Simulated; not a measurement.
The calculation used DFT PBE, scalar-relativistic, plane waves, PAW. All cells share a 420 eV cutoff and Γ-centred k meshes spaced at most about 0.3 Å⁻¹ (about 0.25 or finer for metals, 2π included). No spin polarisation.

Each guess is relaxed in cell and atoms at zero pressure, on a coarse mesh first where it starts far from rest and then on a converged one. The steps can't lower the symmetry of the start, but it can rise. Energies are static (0 K, no zero-point motion).

Two unrelaxed guesses for TaAl₃N₄:

A.

```
CELL_PARAMETERS angstrom
-2.35702 2.35702 4.71405
2.35702 -2.35702 4.71405
2.35702 2.35702 -4.71405
ATOMIC_POSITIONS crystal
Ta 0.00000 0.00000 0.00000
Al 0.50000 0.50000 0.00000
Al 0.25000 0.75000 0.50000
Al 0.75000 0.25000 0.50000
N 0.75000 0.75000 0.00000
N 0.25000 0.25000 0.00000
N 0.50000 0.00000 0.50000
N 0.00000 0.50000 0.50000
```

B.

```
CELL_PARAMETERS angstrom
3.34669 0.00000 0.00000
-1.67335 2.89832 0.00000
0.00000 0.00000 10.79989
ATOMIC_POSITIONS crystal
Ta 0.00000 0.00000 0.00000
Al 0.00000 0.00000 0.50000
Al 0.00000 0.00000 0.25000
Al 0.00000 0.00000 0.75000
N 0.33333 0.66667 0.12500
N 0.33333 0.66667 0.62500
N 0.66667 0.33333 0.37500
N 0.66667 0.33333 0.87500
```

Task: Where do they end, and which end is lower?

Result: B ends lower, by 133 meV/atom. A: I4/mmm at 13.1 Å³/atom → I4/mmm at 9.3 Å³/atom; B: P-3m1 at 13.1 Å³/atom → P-3m1 at 9.2 Å³/atom. Counting N atoms around Al and Ta (those within 1.25 times the shortest such distance or 1.15 times the sum of covalent radii), the end of A and the end of B both have Ta 6, Al 6. End of A. Conventional cell: a = 4.201 Å, c = 8.422 Å. Ta is surrounded by 4 N at 2.10 Å, 2 N at 2.24 Å and 12 Al at 2.97 Å; around Al on a site of symmetry 4/mmm lie 2 N at 1.97 Å, 4 N at 2.10 Å, 4 Ta at 2.97 Å and 8 Al at 2.97 Å; N on a site of symmetry 4mm is surrounded by 1 Al at 1.97 Å, 4 Al at 2.10 Å and 1 Ta at 2.24 Å; 2 more sites not described. End of B. Conventional cell: a = 2.878 Å, c = 10.275 Å. Around Ta lie 6 N at 2.25 Å, 2 Al at 2.69 Å and 6 Ta at 2.88 Å; around Al on a site of symmetry -3m lie 6 N at 2.06 Å; around N on its first site lie 3 Al at 2.03 Å and 3 Ta at 2.25 Å; 2 more sites not described.

Ends held by symmetry can be saddle points. These runs have no spin–orbit coupling, which can matter for Ta.
